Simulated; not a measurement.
Below is a relaxed structure of ZrTiGe₄. The cell was found from a structure generator's guess, not taken from experiment.

Computed with DFT PBE, scalar-relativistic, plane waves, PAW. Cutoff 420 eV, Γ-centred mesh, Gaussian smearing, no spin polarisation.

```cif
data_structure
_symmetry_space_group_name_H-M 'P 1'
_symmetry_Int_Tables_number 1
_cell_length_a 6.3322
_cell_length_b 5.2155
_cell_length_c 5.1307
_cell_angle_alpha 75.468
_cell_angle_beta 52.873
_cell_angle_gamma 51.659
_cell_volume 103.87
loop_
_atom_site_label
_atom_site_type_symbol
_atom_site_fract_x
_atom_site_fract_y
_atom_site_fract_z
_atom_site_occupancy
Zr1 Zr 0.75000 0.75000 0.75000 1
Ti1 Ti 0.00000 0.00000 0.00000 1
Ge1 Ge 0.33653 0.66347 0.33653 1
Ge2 Ge 0.66347 0.33653 0.66347 1
Ge3 Ge 0.41569 0.08431 0.41569 1
Ge4 Ge 0.08431 0.41569 0.08431 1
```

Formation energies are uncorrected and refer to the elements' standard structures at the same level.

Q: What space group does it have?

A: F222 (No. 22). Conventional cell: a = 5.182 Å, b = 8.857 Å, c = 9.053 Å. Zr is surrounded by 4 Ge at 2.72 Å, 6 Ge at 2.96–2.98 Å and 4 Ti at 3.42 Å; Ti is surrounded by 4 Ge at 2.71 Å, 6 Ge at 2.97–2.98 Å and 4 Zr at 3.42 Å; around Ge on its first site lie 2 Ge at 2.70 Å, 2 Zr at 2.72 Å, 3 Ge at 2.90–3.01 Å, 3 Ti at 2.97–2.98 Å and 4 Ge at 3.41–3.43 Å; around Ge on its second site lie 2 Ge at 2.70 Å, 2 Ti at 2.71 Å, 3 Ge at 2.93–2.99 Å, 3 Zr at 2.96–2.98 Å and 4 Ge at 3.41–3.43 Å.

Q: What is its formation energy per atom?

A: −0.47 eV/atom. Whether it is stable depends on the other phases of the system, which aren't compared here.

Q: Is it a metal?

A: Yes, bands cross the Fermi level on the 10×10×10 mesh.

The last run used a 10×10×10 mesh for its 6-atom cell and Gaussian smearing of 0.10 eV. A structure relaxed within its symmetry needn't be a true minimum.

Wall times with 6 atoms in the input, where recorded: PBE single point (2 runs), 8.8 to 40 s each; PBE cell relaxation, 10 min. They ran on one thread of Intel Xeon at 2.7 GHz. Launch command: `dft run input.yaml --threads 1 --pin off --max-ram 2560MiB --backend cpu --events-out ev --progress --plain --runs-dir out`. The times give a sense of scale, and aren't a controlled comparison. The hosts were shared, so the times are rough. The program was a development build.
